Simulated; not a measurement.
## Equation of state of calcium, dhcp

The calculation used an electronic-structure code, DFT, r2SCAN, plane waves (500 eV) with PAW, scalar-relativistic. The PAW files were generated under PBE, with cores re-solved for the functional.

The cell is scaled uniformly from the relaxed one, with fractional coordinates and shape fixed. Energies are extrapolated to zero smearing, pressures are those at the given smearing. Magnetic state: spin not included.

```csv
V (Å³/atom),E − E₀ (meV/atom),P (GPa)
38.114,41.1,2.79
39.846,17.2,1.70
41.579,4.0,0.78
43.311,0.0,0.01
45.044,3.7,-0.65
46.776,13.8,-1.20
48.509,29.5,-1.67
```

Task: Fit a third-order Birch-Murnaghan equation.

Result: V₀ = 43.30 Å³/atom, B₀ = 17.8 GPa, B₀′ = 3.2.

Time and hardware: 7 timed runs behind this (r2SCAN equation of state) took 16 to 35 s of wall time each (median 24 s), on one thread of Intel Xeon Platinum 8259CL (Skylake/Cascade Lake). Shared hosts; development build.
